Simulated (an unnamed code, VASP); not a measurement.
## Two plane-wave programs on TiTe

```
Ti Te
1.0
     0.00000    3.31060    3.31060
     3.31060    0.00000    3.31060
     3.31060    3.31060    0.00000
Ti Te
1 1
Cartesian
  0.0035 0.0118 0.0065
  1.6795 1.6814 1.6092
```

Change from the starting cell: atoms moved at random, drawn with an rms of 0.05 Å.

Alike in both runs: task single point; functional PBE; k mesh 7 × 7 × 7; occupations fermi-dirac, width 0.05 eV; no spin polarisation.

|  | VASP | unnamed code |
| --- | --- | --- |
| version | VASP 6.6.1 | unnamed code |
| potentials or method | VASP PAW PBE potentials, release 64 (Ti_sv, Te) | unnamed-code PAW |
| plane-wave cutoff (eV) | 520 | 420 |
| valence electrons in the cell | 18 | 28 |

```csv
,VASP,unnamed code,unnamed code less VASP
gap on the k mesh at the Fermi level (eV),none,none,-
pressure (GPa),-6.2,-6.2,-0.02
largest component of the traceless stress (GPa),0.55,0.55,-0.001
rms of the force components (eV/Å),0.129,0.129,-0.0001
```

Atom by atom the forces differ by 0.000 eV/Å (rms over components). A gap of «none» marks a metal or a gap that the smearing closes. The two sets of potentials don't hold the same shells in valence.

The runs have no spin-orbit coupling, so splittings on Te are missing.

How long it took:

|  | VASP | unnamed code |
| --- | --- | --- |
| wall time | not given | 13 s |
| run on | 1 core | 1 thread |
| processor | Intel Xeon Platinum 8259CL (Skylake/Cascade Lake) | Intel Xeon at 2.3 GHz |
| launch command | `mpirun -np 1 vasp_std > vasp.out` | `dft run input.yaml --threads 1 --pin off --max-ram 3584MiB --backend cpu --events-out ev --progress --plain --runs-dir out` |

Each time is that of a single run on a host shared with other jobs, which can slow it. A run may also have computed things that aren't shown. The unnamed code was a development build. These times show the scale of the cost.
